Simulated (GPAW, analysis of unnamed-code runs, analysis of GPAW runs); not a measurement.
# Reproducing a measured charge-transition level: bond-centred H in GaP (GPAW), part 3 of 4

Aim: the charge-transition level of the bond-centred H in GaP, to be set beside the measurement. Set-up: PBE, plane waves 300 eV, 32-site cell, PBE lattice, k: the single point 1/4 1/4 1/4 then 2x2x2 shifted, dielectric constants 9.1 and 11.1 (handbook). The model is a cell of 32 host atoms with 1 H put in. The level is the Fermi energy at which two charge states have equal formation energy, after a correction for the images of the charge. This set-up takes another basis size than the usual one.

GPAW 26.7.0; PBE, plane waves 300 eV, 32-site cell, PBE lattice, k: the single point 1/4 1/4 1/4 then 2x2x2 shifted, dielectric constants 9.1 and 11.1 (handbook).

So far: The structure; Relaxation, charge +1; Single point, charge +1.

### Step 4. Relaxation, charge 0

Level of this step: GPAW plane-wave PAW DFT, PBE; relaxation of all atoms of a defect supercell (GPAW).

run.py reads:

```python
import numpy as np
from ase.io import read, write
from ase.parallel import parprint, world
from gpaw import GPAW, PW
from ase.optimize import BFGS

atoms = read('POSCAR')
magmoms = np.zeros(len(atoms))
magmoms[[32, 27, 6, 15]] = 1 / 4
atoms.set_initial_magnetic_moments(magmoms)
calc = GPAW(mode=PW(300),
            xc='PBE',
            kpts=[[0.25, 0.25, 0.25]],
            occupations={'name': 'fermi-dirac', 'width': 0.01, 'fixmagmom': True},
            nbands=73,
            convergence={'density': 1e-05, 'forces': 0.001},
            maxiter=150,
            symmetry='off',
            txt='gpaw.txt')
atoms.calc = calc
opt = BFGS(atoms, trajectory='relax.traj', logfile='-')
done = opt.run(fmax=0.02, steps=80)
parprint('Converged:', done)
energy = atoms.get_potential_energy()
forces = atoms.get_forces()
parprint(f'Energy: {energy:.6f} eV, largest force {np.linalg.norm(forces, axis=1).max():.4f} eV/A')
calc.write('gs.gpw')
write('final.xyz', atoms)
parprint('Moments:', atoms.get_magnetic_moments().round(3))
for s in range(calc.get_number_of_spins()):
    parprint('Levels (eV), spin', s, calc.get_eigenvalues(kpt=0, spin=s)[-16:].round(3))
```

POSCAR reads:

```
Ga P  H 
 1.0000000000000000
    -5.5439663038522919    5.5439663038522928   -5.5439663038522866
     5.5439663038522937    5.5439663038522928    5.5439663038522866
     5.5439663038522919   -5.5439663038522919   -5.5439663038522866
 Ga  P   H  
  16  16   1
Direct
  0.0023149725827569  0.0008976937113455  0.0002310345708928
  0.0024260106597447  0.2513925911292246  0.7506517976989378
[... 4 atom lines left out ...]
  0.2059231001787931  0.4540857224238545  0.2039938601276934
[... 1 atom line left out ...]
  0.4985697681807255 -0.0015770437958710  0.4974763915697175
[... 1 atom line left out ...]
  0.5007845255524096  0.4982980678426076 -0.0004772729697537
  0.4998395628218216  0.7514863093148275  0.7489792276813089
[... 3 atom lines left out ...]
  0.7500166088191117  0.7494518338655550  0.4978072142187303
[... 2 atom lines left out ...]
 -0.0020834843818328  0.4982693778836768  0.2477175353856586
[... 2 atom lines left out ...]
  0.2495218878802846  0.2512583411747443  0.2517408266176565
  0.2518137262006872  0.5011364152271570  0.0024318873586820
[... 4 atom lines left out ...]
  0.5427637271723583  0.7940071088687705  0.5452998439064194
[... 2 atom lines left out ...]
  0.7493271701347701  0.5013826186437890  0.5014238394496409
  0.7511482760658305  0.7521380527868320  0.2522290147870401
  0.3911253949212138  0.6217725728001634  0.3578515237536415
```

Command:

```
$ OMP_NUM_THREADS=1 mpirun -n 4 gpaw python run.py > stdout
```

What it wrote:

```text
__  _  _
 | _ |_)|_||  |
 |__||  | ||/\| - 26.7.0

Input parameters:
  mode=PW(ecut=300.0),
  convergence={'density': 1e-05, 'forces': 0.001},
  kpts=KPoints(kpts=array([[0.25, 0.25, 0.25]])),
  maxiter=150,
  nbands=73,
  occupations=Occupations(name='fermi-dirac', width=0.01, fixmagmom=True),
  symmetry=Symmetry(point_group=False, time_reversal=False),
  xc=XC(name='PBE')

Diagonalizing LCAO Hamiltonian
Converting LCAO to pw mode

                                P
                              Ga

                                   Ga
                          P
                       Ga
                           Ga  P
                   P          H
                Ga  Ga        Ga Ga
                        P             P
                     Ga            Ga
            P             P  P
                           Ga  P
               GaP          Ga  Ga
                      P
                    Ga
                        P   P
                         Ga

Atoms  # Å, Bohr magnetons
|    | symbol |         x |         y |         z |    initial magnetic moments |
|----|--------|-----------|-----------|-----------|-----------------------------|
|  0 |     Ga | -0.006576 |  0.016530 | -0.009138 | ( 0.0000,  0.0000,  0.0000) |
|  1 |     Ga |  5.541851 | -2.754426 | -2.781326 | ( 0.0000,  0.0000,  0.0000) |
|  2 |     Ga |  5.552814 | -0.014524 |  0.010524 | ( 0.0000,  0.0000,  0.0000) |
|  3 |     Ga |  5.530087 |  2.769915 |  2.786234 | ( 0.0000,  0.0000,  0.0000) |
|  4 |     Ga |  2.761303 | -2.767215 | -5.560190 | ( 0.0000,  0.0000,  0.0000) |
|  5 |     Ga |  2.758438 |  0.010077 | -2.782707 | ( 0.0000,  0.0000,  0.0000) |
|  6 |     Ga |  2.506740 |  2.528132 |  0.244870 | ( 0.0000,  0.0000,  0.2500) |
|  7 |     Ga |  2.771799 |  5.530523 |  2.757177 | ( 0.0000,  0.0000,  0.0000) |
|  8 |     Ga | -0.014805 | -0.002681 | -5.530789 | ( 0.0000,  0.0000,  0.0000) |
|  9 |     Ga |  0.013517 |  2.758715 | -2.778405 | ( 0.0000,  0.0000,  0.0000) |
| 10 |     Ga | -0.016431 |  5.541526 | -0.011139 | ( 0.0000,  0.0000,  0.0000) |
| 11 |     Ga |  5.547437 |  2.784993 | -2.757195 | ( 0.0000,  0.0000,  0.0000) |
| 12 |     Ga | -2.787965 |  2.769538 | -5.555739 | ( 0.0000,  0.0000,  0.0000) |
| 13 |     Ga | -2.757682 |  5.557252 | -2.776341 | ( 0.0000,  0.0000,  0.0000) |
| 14 |     Ga |  2.786602 |  2.781748 | -5.534430 | ( 0.0000,  0.0000,  0.0000) |
| 15 |     Ga |  2.756695 |  5.553176 | -2.762958 | ( 0.0000,  0.0000,  0.2500) |
| 16 |      P |  4.170845 | -4.158299 | -4.173280 | ( 0.0000,  0.0000,  0.0000) |
| 17 |      P |  4.153051 | -1.398329 | -1.400943 | ( 0.0000,  0.0000,  0.0000) |
| 18 |      P |  4.147277 |  1.377500 |  1.400602 | ( 0.0000,  0.0000,  0.0000) |
| 19 |      P |  4.172232 |  4.163028 |  4.171059 | ( 0.0000,  0.0000,  0.0000) |
| 20 |      P |  1.395021 | -1.400043 | -4.146974 | ( 0.0000,  0.0000,  0.0000) |
| 21 |      P |  1.405269 |  1.380666 | -1.386016 | ( 0.0000,  0.0000,  0.0000) |
| 22 |      P |  1.395719 |  4.160848 |  1.368754 | ( 0.0000,  0.0000,  0.0000) |
| 23 |      P |  6.926003 |  1.368377 | -1.394599 | ( 0.0000,  0.0000,  0.0000) |
| 24 |      P | -1.376504 |  1.403469 | -4.155848 | ( 0.0000,  0.0000,  0.0000) |
| 25 |      P | -1.379941 |  4.159810 | -1.404966 | ( 0.0000,  0.0000,  0.0000) |
| 26 |      P |  4.163804 |  1.400006 | -4.144951 | ( 0.0000,  0.0000,  0.0000) |
| 27 |      P |  4.416009 |  4.387889 | -1.630239 | ( 0.0000,  0.0000,  0.2500) |
| 28 |      P | -4.147844 |  4.140742 | -4.158616 | ( 0.0000,  0.0000,  0.0000) |
| 29 |      P |  1.382493 |  1.390256 | -6.910734 | ( 0.0000,  0.0000,  0.0000) |
| 30 |      P |  1.405281 |  4.154016 | -4.154473 | ( 0.0000,  0.0000,  0.0000) |
| 31 |      P |  1.403836 |  6.935820 | -1.392862 | ( 0.0000,  0.0000,  0.0000) |
| 32 |      H |  3.262617 |  3.631555 | -0.705217 | ( 0.0000,  0.0000,  0.2500) |

Unit cell  # Å
| periodic |         x |         y |         z |  lengths |     angles |
|----------|-----------|-----------|-----------|----------|------------|
|      yes | -5.543966 |  5.543966 | -5.543966 | 9.602431 | 109.471221 |
|      yes |  5.543966 |  5.543966 |  5.543966 | 9.602431 | 109.471221 |
|      yes |  5.543966 | -5.543966 | -5.543966 | 9.602431 | 109.471221 |

Number of symmetries: 1
Symmetry operations  # r_c * U_cc + t_c -> r_c
|   | kind |            matrix            |
|---|------|------------------------------|
| 0 |  E   |  1, 0, 0,  0, 1, 0,  0, 0, 1 |

BZ-sampling:
  Number of BZ points: 1
  Number of IBZ points: 1

K-points  # in reciprocal-cell coordinates
|   |                                coordinates |     weight |
|---|--------------------------------------------|------------|
| 0 | (  0.25000000,   0.25000000,   0.25000000) | 1.00000000 |

Plane wave coefficients: 8088
Cutoff: 300.0 eV

Spin-components: 2 (collinear spins)
Bands:           73
Projectors:      163
Spin-degeneracy: 1
Datatype:        complex128

Density:
  Valence electrons: 129.0
  Components: 2
  Grid points: [40 40 40]
  Charge: 0.0  # |e|

Potential:
  Grid points: [40 40 40]

species:
  Ga:
    name:    Gallium
    Z:       31.0
    valence: 3
    core:    28
    charge:  0.0  # [|e|]
    compensation charges:
      type: gauss
      rc: 0.37  # [Å]
      lmax: 2
    cutoffs:
      filter: 2.06  # [Å]
      core: 4.17  # [Å]
    projectors
    | kind |    occ | energy [eV] | rcut [Å] |
    |------|--------|-------------|----------|
    |   4s |  2.000 |      -8.945 |    1.164 |
    |   4p |  1.000 |      -2.580 |    1.164 |
    |    s |        |      18.266 |    1.164 |
    |    p |        |      24.631 |    1.164 |
    |    d |        |       0.000 |    1.164 |

    Using partial waves for Ga as LCAO basis

  P:
    name:    Phosphorus
    Z:       15.0
    valence: 5
    core:    10
    charge:  0.0  # [|e|]
    compensation charges:
      type: gauss
      rc: 0.30  # [Å]
      lmax: 2
    cutoffs:
      filter: 1.69  # [Å]
      core: 1.81  # [Å]
    projectors
    | kind |    occ | energy [eV] | rcut [Å] |
    |------|--------|-------------|----------|
    |   3s |  2.000 |     -13.968 |    0.953 |
    |   3p |  3.000 |      -5.506 |    0.953 |
    |    s |        |      13.244 |    0.953 |
    |    p |        |      21.705 |    0.953 |
    |    d |        |       0.000 |    0.953 |

    Using partial waves for P as LCAO basis

  H:
    name:    Hydrogen
    Z:       1.0
    valence: 1
    core:    0
    charge:  0.0  # [|e|]
    compensation charges:
      type: gauss
      rc: 0.15  # [Å]
      lmax: 2
    cutoffs:
      filter: 0.85  # [Å]
[...]
- Maximum integral of absolute [eigenst]ate change: 4e-08 eV^2 / valence electron
maximum number of iterations: 150

SCF iterations
|iter     | |      energy | eigst |  dens |force |  magmom |
|---------|-|-------------|-------|-------|------|---------|
|iter:   1| | -144.527544c| -5.52 |       |      |  +1.0000|
|iter:   2| | -144.527533c| -7.08 | -3.69 |      |  +1.0000|
|iter:   3| | -144.527511c| -6.24 | -3.76 |      |  +1.0000|
|iter:   4| | -144.527510c| -7.47c| -4.14 |      |  +1.0000|
|iter:   5| | -144.527510c| -7.64c| -4.41 |      |  +1.0000|
|iter:   6| | -144.527510c| -8.05c| -4.81 |      |  +1.0000|
|iter:   7| | -144.527510c| -8.51c| -5.20c|-2.01 |  +1.0000|
|iter:   8| | -144.527510c| -8.91c| -5.53c|-3.45c|  +1.0000|

Converged in 8 steps
Energy contributions relative to reference atoms: (reference = -995013.853165)

Energy contributions:
  Kinetic:         327.902659
  Coulomb:        -287.676724
  Zero:              0.009388
  External:          0.000000
  Xc:             -184.762833
  Entropy:          -0.000000
  Spinorbit:         0.000000
  ----------------------------
  Free energy:    -144.527510
  Extrapolated:   -144.527510

dipole moment: (0.312950, 2.194808, -164.979999)  # |e|*Ang

Total magnetic moment: (0.000000, 0.000000, 1.000000)

Local magnetic moments
|        x |        y |        z |
|----------|----------|----------|
[...]
Fermi levels: 6.070, 5.035
Eigenvalues  # (at kpt = [0.250, 0.250, 0.250])
| band index |      eig [eV] | occ [0-1] |      eig [eV] | occ [0-1] |
|------------|---------------|-----------|---------------|-----------|
[...]
|        ... |               |           |               |           |
[...]
Gap: 0.421 eV
Transition (v -> c):
  (s=0, k=0, n=64, [0.25, 0.25, 0.25]) -> (s=1, k=0, n=64, [0.25, 0.25, 0.25])
No difference between direct/indirect transitions

Forces  # eV/Ang
|        x |        y |        z |
|----------|----------|----------|
[...]
P
                              Ga

                                   Ga
                         P
                       Ga      P
                           PGa
                   P           H
                Ga  Ga        Ga Ga
                        P             P
                     Ga            Ga
            P             P  P
                 P         Ga  P
               Ga           Ga  Ga
                      P
                    Ga
                        P  P
                         Ga

Atoms  # Å, Bohr magnetons
|    | symbol |         x |         y |         z |    initial magnetic moments |
|----|--------|-----------|-----------|-----------|-----------------------------|
[...]
|  8 |     Ga |  0.069429 |  0.077157 | -5.517144 | ( 0.0000,  0.0000,  0.0005) |
|  9 |     Ga | -0.023592 |  2.762663 | -2.755077 | ( 0.0000,  0.0000,  0.0004) |
| 10 |     Ga | -0.024734 |  5.530254 |  0.011836 | ( 0.0000,  0.0000,  0.0004) |
| 11 |     Ga |  5.610387 |  2.748252 | -2.843133 | ( 0.0000,  0.0000,  0.0005) |
| 12 |     Ga | -2.771019 |  2.766752 | -5.549041 | ( 0.0000,  0.0000,  0.0078) |
| 13 |     Ga | -2.784763 |  5.516903 | -2.742136 | ( 0.0000,  0.0000,  0.0136) |
| 14 |     Ga |  2.775409 |  2.781622 | -5.536312 | ( 0.0000,  0.0000,  0.0076) |
| 15 |     Ga |  2.740127 |  5.625612 | -2.850648 | ( 0.0000,  0.0000,  0.0005) |
[...]
| 24 |      P | -1.405488 |  1.375344 | -4.148505 | ( 0.0000,  0.0000,  0.0010) |
| 25 |      P | -1.398544 |  4.148261 | -1.373799 | ( 0.0000,  0.0000,  0.0085) |
| 26 |      P |  4.137716 |  1.379429 | -4.143898 | ( 0.0000,  0.0000,  0.0010) |
| 27 |      P |  4.476979 |  4.489437 | -1.712737 | ( 0.0000,  0.0000,  0.1266) |
| 28 |      P | -4.131307 |  4.159231 | -4.188761 | ( 0.0000,  0.0000,  0.0041) |
| 29 |      P |  1.414465 |  1.422084 | -6.929106 | ( 0.0000,  0.0000,  0.0040) |
| 30 |      P |  1.373683 |  4.146159 | -4.145850 | ( 0.0000,  0.0000,  0.0009) |
| 31 |      P |  1.372916 |  6.920611 | -1.372019 | ( 0.0000,  0.0000,  0.0010) |
| 32 |      H |  3.566746 |  3.605381 | -0.817518 | ( 0.0000,  0.0000,  0.0052) |

Unit cell  # Å
| periodic |         x |         y |         z |  lengths |     angles |
|----------|-----------|-----------|-----------|----------|------------|
|      yes | -5.543966 |  5.543966 | -5.543966 | 9.602431 | 109.471221 |
|      yes |  5.543966 |  5.543966 |  5.543966 | 9.602431 | 109.471221 |
|      yes |  5.543966 | -5.543966 | -5.543966 | 9.602431 | 109.471221 |

convergence criteria:
- Maximum integral of absolute [dens]ity change: 1e-05 electrons / valence electron
- Maximum change in the atomic [forces] across last 2 cycles: 0.001 eV/Ang OR
Maximum error relative to the maximum force is below inf
- Maximum [total energy] change in last 3 cyles: 0.0005 eV / valence electron
- Maximum integral of absolute [eigenst]ate change: 4e-08 eV^2 / valence electron
maximum number of iterations: 150

SCF iterations
|iter     | |      energy | eigst |  dens |force |  magmom |
|---------|-|-------------|-------|-------|------|---------|
|iter:   1| | -144.527633c| -5.50 |       |      |  +0.9998|
|iter:   2| | -144.527623c| -7.04 | -3.70 |      |  +0.9998|
|iter:   3| | -144.527598c| -6.26 | -3.76 |      |  +0.9999|
|iter:   4| | -144.527597c| -7.43c| -4.14 |      |  +0.9999|
|iter:   5| | -144.527597c| -7.63c| -4.41 |      |  +1.0000|
|iter:   6| | -144.527597c| -7.98c| -4.78 |      |  +1.0000|
|iter:   7| | -144.527597c| -8.44c| -5.21c|-2.03 |  +1.0000|
|iter:   8| | -144.527597c| -8.77c| -5.50c|-3.57c|  +1.0000|

Converged in 8 steps
Energy contributions relative to reference atoms: (reference = -995013.853165)

Energy contributions:
  Kinetic:         327.921730
  Coulomb:        -287.692219
  Zero:              0.009399
  External:          0.000000
  Xc:             -184.766507
  Entropy:          -0.000000
  Spinorbit:         0.000000
  ----------------------------
  Free energy:    -144.527597
  Extrapolated:   -144.527597

dipole moment: (0.313897, 2.194791, -164.943264)  # |e|*Ang

Total magnetic moment: (0.000000, 0.000000, 1.000000)

Local magnetic moments
|        x |        y |        z |
|----------|----------|----------|
[...]
Fermi levels: 6.070, 5.035
Eigenvalues  # (at kpt = [0.250, 0.250, 0.250])
| band index |      eig [eV] | occ [0-1] |      eig [eV] | occ [0-1] |
|------------|---------------|-----------|---------------|-----------|
[...]
|        ... |               |           |               |           |
[...]
|         65 |         6.388 |     0.000 |         6.438 |     0.000 |
|         66 |         6.462 |     0.000 |         6.474 |     0.000 |
|         67 |         6.463 |     0.000 |         6.475 |     0.000 |
|         68 |         6.517 |     0.000 |         6.572 |     0.000 |
|         69 |         6.787 |     0.000 |         6.824 |     0.000 |
|         70 |         6.845 |     0.000 |         6.862 |     0.000 |
|         71 |         6.845 |     0.000 |         6.862 |     0.000 |
|         72 |         6.876 |     0.000 |         6.888 |     0.000 |

Gap: 0.421 eV
Transition (v -> c):
  (s=0, k=0, n=64, [0.25, 0.25, 0.25]) -> (s=1, k=0, n=64, [0.25, 0.25, 0.25])
No difference between direct/indirect transitions

Forces  # eV/Ang
|        x |        y |        z |
|----------|----------|----------|
[...]
| -0.00087 | -0.00361 |  0.00529 |  # P   25
|  0.00170 |  0.00242 | -0.00013 |  # P   26
| -0.01583 | -0.00193 |  0.00940 |  # P   27
|  0.00161 |  0.00134 | -0.00565 |  # P   28
|  0.00338 |  0.00339 |  0.00171 |  # P   29
| -0.00484 |  0.00360 |  0.00275 |  # P   30
| -0.00479 | -0.00287 |  0.00314 |  # P   31
|  0.01376 | -0.00437 | -0.00322 |  # H   32

# Writing to gs.gpw (mode='')
```

Step by step (22 of 26):

```csv
step,energy less that of the first step (eV)
0,0.0000
1,-0.1301
2,-0.3490
4,-0.4056
5,-0.4221
6,-0.4308
7,-0.4374
8,-0.4461
10,-0.4609
11,-0.4658
12,-0.4693
13,-0.4716
14,-0.4730
15,-0.4740
17,-0.4772
18,-0.4786
19,-0.4794
20,-0.4798
21,-0.4802
23,-0.4806
24,-0.4807
25,-0.4808
```

The atoms that moved most (Å):

```csv
atom,dx,dy,dz,length
H33,0.304,-0.026,-0.112,0.325
P28,0.061,0.102,-0.082,0.144
Ga9,0.084,0.080,0.014,0.117
Ga16,-0.017,0.072,-0.088,0.115
Ga12,0.063,-0.037,-0.086,0.113
P23,-0.074,-0.005,0.078,0.107
P22,-0.080,-0.049,0.007,0.094
Ga7,0.055,0.050,-0.043,0.085
```

Final coordinates:

```xyz
33
Lattice="-5.5440 5.5440 -5.5440 5.5440 5.5440 5.5440 5.5440 -5.5440 -5.5440" Properties=species:S:1:pos:R:3 pbc="T T T"
Ga   -0.0373   -0.0297    0.0092
Ga    5.5039   -2.7782   -2.7374
Ga    5.5214   -0.0181    0.0109
Ga    5.5202    2.7632    2.7921
Ga    2.7609   -2.7565   -5.5560
Ga    2.7551   -0.0195   -2.7539
Ga    2.5613    2.5776    0.2018
Ga    2.7556    5.5295    2.7946
Ga    0.0694    0.0772   -5.5171
Ga   -0.0236    2.7627   -2.7551
Ga   -0.0247    5.5303    0.0118
Ga    5.6104    2.7483   -2.8431
Ga   -2.7710    2.7668   -5.5490
Ga   -2.7848    5.5169   -2.7421
Ga    2.7754    2.7816   -5.5363
Ga    2.7401    5.6256   -2.8506
P     4.1521   -4.1180   -4.1952
P     4.1356   -1.3947   -1.3681
P     4.1458    1.3351    1.4388
P     4.1377    4.1447    4.1691
P     1.3683   -1.3987   -4.1500
P     1.3254    1.3317   -1.3791
P     1.3219    4.1557    1.4465
P     6.9125    1.3813   -1.3703
P    -1.4055    1.3753   -4.1485
P    -1.3985    4.1483   -1.3738
P     4.1377    1.3794   -4.1439
P     4.4770    4.4894   -1.7127
P    -4.1313    4.1592   -4.1888
P     1.4145    1.4221   -6.9291
P     1.3737    4.1462   -4.1458
P     1.3729    6.9206   -1.3720
H     3.5667    3.6054   -0.8175
```

Neighbours of H33 at the end:

```csv
atom,distance (Å)
P28,1.553
Ga7,1.762
Ga16,2.983
Ga9,2.994
Ga12,3.002
P23,3.235
P22,3.242
P19,3.253
```

Read from the output:

- total moment: 1.0000 μB

First to last step the energy falls by 0.481 eV; the largest move, 0.33 Å, is that of H33. Judged within 0.08 Å, the space group went from P1 to R3m.

[end of part 3 of 4]

[Logs are printed without paths, hosts, clocks, repeated set-up lines and the standing remarks that a program may print on its own settings, such as how far it seeks lower states.]

[Hosts, paths, dates, database ids (printed as entryN), source tags and the programs' standing remarks are cut or masked in the printed files.]

[For some hosts the program warned that the k-mesh of the response run may be too coarse for force constants and the static dielectric constant; such warnings are not shown here.]
